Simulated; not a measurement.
An input:

```yaml
crystal:
  lattice:
    - [5.0302784941, 0.0, 0.0]
    - [0.0, 5.0302784941, 0.0]
    - [0.0, 0.0, 5.0302784941]
  atoms:
    - { symbol: Hg, position: [0.0, 0.0, 0.0] }
hamiltonian:
  xc: revpbe
  pseudopotentials:
    kind: paw
    paw:
      Hg: "pseudopotentials/Hg.paw"
basis:
  ecutwfc: 420
  fft_grid_basis: typed
kpoints:
  mp_grid: { grid: [7, 7, 7], shift: [0, 0, 0] }
magnetization:
  spin_polarized: false
scf:
  occupations: { method: fermi_dirac, width: 0.1 }
  lower_state_search: "off"
output:
  stress: true
```

and its output:

```
Engine: dft, aarch64-unknown-linux-gnu
Pseudopotentials: kind: paw
Pseudopotential: Hg, paw, valence charge 20, recommended cutoff 420 eV (normal) 
Functional definition: revPBE
  parameter kappa = 1.245
  parameter beta = 0.06672455060314922
  exchange = pbe_x(kappa = kappa, mu = beta*pi^2/3)
  correlation = pbe_c(beta = beta)
Crystal: 1 atoms, lattice volume = 127.285 Å³
Basis set: ecut = 420 eV, 2517 PW (Γ)
Bands: 14, of which v1, the nominal top of the filled ones, is band 10 counted from 1 (9 counted from 0)
Symmetry: 48 space group operations
Space group: Pm-3m (ITA 221), of the structure as read, at distance tolerance 5.0e-5 Å
k-points: 20 of 343
Non-local potential: Hg, projectors of the file, l = 0: 3, l = 1: 2, l = 2: 2, l = 3: 1
PAW form: soft (Blöchl's): semilocal exchange-correlation on the pseudo side does not see the compensation charge
PAW frozen core: Hg, regenerated for the run's functional, and the local potential with it (the file was generated under x = pbe(κ = 0.804, μ = 0.2195149727645171), c = pbe(β = 0.06672455060314922))
PAW one-centre angular grid: Hg, 590 points (default); XC on 64 Gauss nodes
Initial density: superposition of atomic densities (neutral atoms: chi_scale 0, normalization atom), corrected by the library's trained network
Initial wavefunctions: pseudopotential atomic-orbital guess
Functional: x = revpbe(κ = 1.245, μ = 0.2195149727645171), c = pbe(β = 0.06672455060314922)
SCF iter   1: F=—  HF=-13824.038281 eV  |F-HF|=—  |Δ(HF+E_count)|=         —  Δρ=7.65e-4  dr2=1.47e-3  ethr=1.77e-3  ⟨swp⟩=4.8  Hψ=1387  notcnv=0
SCF iter   2: F=—  HF=-13824.038040 eV  |F-HF|=—  |Δ(HF+E_count)|=   2.42e-4  Δρ=2.68e-4  dr2=1.58e-4  ethr=7.37e-6  ⟨swp⟩=2.0  Hψ=553  notcnv=0
SCF iter   3: F=—  HF=-13824.038004 eV  |F-HF|=—  |Δ(HF+E_count)|=   3.59e-5  Δρ=1.10e-4  dr2=2.66e-5  ethr=7.90e-7  ⟨swp⟩=2.0  Hψ=300  notcnv=0
SCF iter   4: F=—  HF=-13824.037999 eV  |F-HF|=—  |Δ(HF+E_count)|=   4.50e-6  Δρ=2.69e-5  dr2=8.30e-7  ethr=1.33e-7  ⟨swp⟩=2.0  Hψ=394  notcnv=0
iter 5 did not close the SCF: its close was put off for the readings that it lacked (scf_convergence_deferred on its scf_iter line)
SCF iter   5: F=-13824.037999 eV  HF=-13824.037999 eV  |F-HF|=2.91e-8  |Δ(HF+E_count)|=   2.04e-7  Δρ=6.08e-6  dr2=3.80e-8  ethr=4.15e-9  ⟨swp⟩=2.0  Hψ=409  notcnv=0
SCF iter   6: F=-13824.037999 eV  HF=-13824.037999 eV  |F-HF|=4.55e-11  |Δ(HF+E_count)|=   1.02e-8  Δρ=4.54e-7  dr2=2.52e-10  ethr=1.90e-10  ⟨swp⟩=2.0  Hψ=1020  notcnv=0
SCF 1 converged in 6 iterations: F = -13824.037999 eV  dr2 = 2.52e-10
SCF converged after 6 iterations
Free energy (F): -13824.037999 eV
Harris-Foulkes:  -13824.037999 eV  (|F-HF|=4.55e-11)
Internal energy: -13824.037999 eV  (E = F + TS)
E sigma→0 (E₀):  -13824.037999 eV
Fermi energy:    -0.705584 eV
--- Per-component energies (eV) ---
  E_band       = -675.600985
  E_kinetic    = 605.859635
  E_local      = -4754.750507  (includes V_loc(G=0)·N_el)
  E_nonlocal   = 72.558255
  E_hartree    = 2054.054328
  E_xc         = -220.358345
  E_vxc        = -261.145600  (∫ρ·V_xc dr)
  E_paw        = -9956.954292  (= ΣΔE_a)
  E_vpaw       = -446.233523  (= ΣTr[D̂ρ^β])
  E_aug_tail   = 0.000944  (compensation charges beyond the density's cutoff)
  E_ewald      = -1624.406198
  E_core_change = -0.041818  (= ΣΔE_core)
  E_smearing   = -0.000000  (= −TS)
  E_closure    = 0.000000  (closes the sum)
  Σ components = -13824.037999   (vs F -13824.037999, Δ=0.00e0)
--- Stress (GPa, compression-positive) ---
        0.026785      -0.000000       0.000000
       -0.000000       0.026785       0.000000
        0.000000       0.000000       0.026785
  P = ⅓ Tr σ = 0.0268 GPa (0.268 kbar)
```

The revPBE equation of state behind this needed 0.88 s of wall time on 2 threads of Arm Neoverse V2. The host was shared with other jobs. The program was a development build.
